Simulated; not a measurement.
Method: DFT PBE, scalar-relativistic, plane waves, PAW. All cells share a 420 eV cutoff and Γ-centred k meshes spaced at most about 0.3 Å⁻¹ (about 0.25 or finer for metals, 2π included). No spin polarisation.

Temperature and zero-point effects are left out.

Two relaxed structures of GaBi2Sb3S:

A.

```xyz
7
Lattice="6.4042 0.0000 0.0000 -3.2021 5.5462 0.0000 0.0000 0.0000 5.3848" Properties=species:S:1:pos:R:3 pbc="T T T"
Ga    0.0000    0.0000    0.0000
Sb    3.6307    0.0000    0.0000
Sb   -1.8154    3.1443    0.0000
Sb    1.3867    2.4019    0.0000
Bi    0.0000    3.6975    2.6924
Bi    3.2021    1.8487    2.6924
S     0.0000    0.0000    2.6924
```

B.

```xyz
7
Lattice="4.3839 0.0000 0.0000 0.0000 4.3839 0.0000 0.0000 0.0000 11.2526" Properties=species:S:1:pos:R:3 pbc="T T T"
Ga    0.0000    0.0000    3.2432
Sb    2.1920    0.0000    1.2214
Sb    0.0000    2.1920    1.2214
Sb    0.0000    0.0000    9.3637
Bi    0.0000    0.0000    6.2243
Bi    2.1920    2.1920    8.9109
S     2.1920    2.1920    6.2352
```

Question: Which is lower in energy, and by how much?

Answer: B is lower, by 35 meV/atom. A has space group P-62m (No. 189), 27.3 Å³/atom and no gap on its mesh; B has space group P4mm (No. 99), 30.9 Å³/atom and no gap. Counting S or Sb atoms around Bi and Ga (for each partner element, those within 1.25 times its shortest distance or 1.15 times the sum of covalent radii, where it is the nearest in units of that sum or under 1.3), A has Ga 5, Bi 6 and B has Ga 4, Bi 5. Even the lower one lies +0.11 eV/atom against the reference forms of the elements (uncorrected), so neither is stable at this level. In A, around Ga lie 2 S at 2.69 Å and 3 Sb at 2.77 Å; Sb has 1 Ga at 2.77 Å, 4 Sb at 3.29 Å and 4 Bi at 3.29 Å; Bi has 6 Sb at 3.29 Å, 3 S at 3.70 Å and 3 Bi at 3.70 Å; S is surrounded by 2 Ga at 2.69 Å and 6 Bi at 3.70 Å. In B, Ga has 1 Bi at 2.98 Å and 4 Sb at 2.98 Å; Sb on a site of symmetry 2mm is surrounded by 2 Ga at 2.98 Å and 4 Sb at 3.10 Å; Bi on its first site is surrounded by 1 Ga at 2.98 Å, 4 S at 3.10 Å and 1 Sb at 3.14 Å; S has 1 Bi at 2.68 Å and 4 Bi at 3.10 Å; 2 more sites not described. Both come from invented guesses.

No dispersion correction is applied, so the spacing and binding between layers, chains or molecules are poorly described (P4mm), and this can change margins and order among such cells. Spin–orbit coupling, which can matter for Bi and Sb, is left out. Cells relaxed within their symmetry can be saddle points.
